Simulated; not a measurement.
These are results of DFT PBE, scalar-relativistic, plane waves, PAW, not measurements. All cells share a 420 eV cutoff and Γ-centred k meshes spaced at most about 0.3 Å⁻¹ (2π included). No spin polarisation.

Temperature and zero-point effects are left out.

Two relaxed structures of Mg2Cd3O5:

A.

```cif
data_structure
_symmetry_space_group_name_H-M 'I4/mmm'
_symmetry_Int_Tables_number 139
_cell_length_a 3.2669
_cell_length_b 3.2669
_cell_length_c 22.9699
_cell_angle_alpha 90.000
_cell_angle_beta 90.000
_cell_angle_gamma 90.000
_cell_volume 245.15
loop_
_atom_site_label
_atom_site_type_symbol
_atom_site_symmetry_multiplicity
_atom_site_Wyckoff_symbol
_atom_site_fract_x
_atom_site_fract_y
_atom_site_fract_z
_atom_site_occupancy
Mg1 Mg 4 e 0.50000 0.50000 0.40233 1
Cd1 Cd 4 e 0.50000 0.50000 0.19877 1
Cd2 Cd 2 b 0.50000 0.50000 0.00000 1
O1 O 4 e 0.50000 0.50000 0.30734 1
O2 O 4 e 0.00000 0.00000 0.40121 1
O3 O 2 a 0.00000 0.00000 0.00000 1
```

B.

```cif
data_structure
_symmetry_space_group_name_H-M 'I4/mmm'
_symmetry_Int_Tables_number 139
_cell_length_a 3.2603
_cell_length_b 3.2603
_cell_length_c 22.9873
_cell_angle_alpha 90.000
_cell_angle_beta 90.000
_cell_angle_gamma 90.000
_cell_volume 244.34
loop_
_atom_site_label
_atom_site_type_symbol
_atom_site_symmetry_multiplicity
_atom_site_Wyckoff_symbol
_atom_site_fract_x
_atom_site_fract_y
_atom_site_fract_z
_atom_site_occupancy
Mg1 Mg 4 e 0.00000 0.00000 0.20443 1
Cd1 Cd 4 e 0.50000 0.50000 0.10647 1
Cd2 Cd 2 a 0.00000 0.00000 0.00000 1
O1 O 4 e 0.50000 0.50000 0.20682 1
O2 O 4 e 0.50000 0.50000 0.38958 1
O3 O 2 b 0.50000 0.50000 0.00000 1
```

Problem. Which arrangement of the elements on these sites is preferred, and by what margin?

Solution. B is lower, by 31 meV/atom. The two share one framework of sites and differ in which element sits where. A has Mg and Cd ordered on rock salt sites, space group I4/mmm (No. 139), 12.3 Å³/atom and a gap of 0.14 eV on its mesh; B has Mg and Cd ordered on rock salt sites, space group I4/mmm (No. 139), 12.2 Å³/atom and a gap of 0.25 eV. Counting O atoms around Cd and Mg (those within 1.25 times the shortest such distance or 1.15 times the sum of covalent radii, 1.27 where that leaves under three; a plus sign parts nearer from farther groups; a slash parts the counts of unlike sites), A has Mg 6, Cd 6 and B has Mg 6, Cd 4+2/6. In A, Mg is surrounded by 6 O at 2.18–2.31 Å; Cd on a site of symmetry 4mm has 5 O at 2.30–2.31 Å and 1 O at 2.49 Å; O on a site of symmetry 4mm is surrounded by 1 Mg at 2.18 Å, 4 Cd at 2.31 Å and 1 Cd at 2.49 Å; 3 more sites not described. In B, Mg has 2 O at 2.04–2.16 Å and 4 O at 2.31 Å; around Cd on a site of symmetry 4mm lie 5 O at 2.31 Å and 1 O at 2.45 Å; O on a site of symmetry 4mm is surrounded by 1 Mg at 2.04 Å, 4 Mg at 2.31 Å and 1 Cd at 2.31 Å; 3 more sites not described. Both come from invented guesses. Shaken at random and relaxed again, A came back. The lowest form computed isn't among them: it has Mg and Cd ordered on rock salt sites, space group R-3m (No. 166), 12.0 Å³/atom and lies 25 meV/atom below the best shown.

Kohn–Sham gaps at this level usually fall short of measured ones. Cells without such a test can be saddle points.
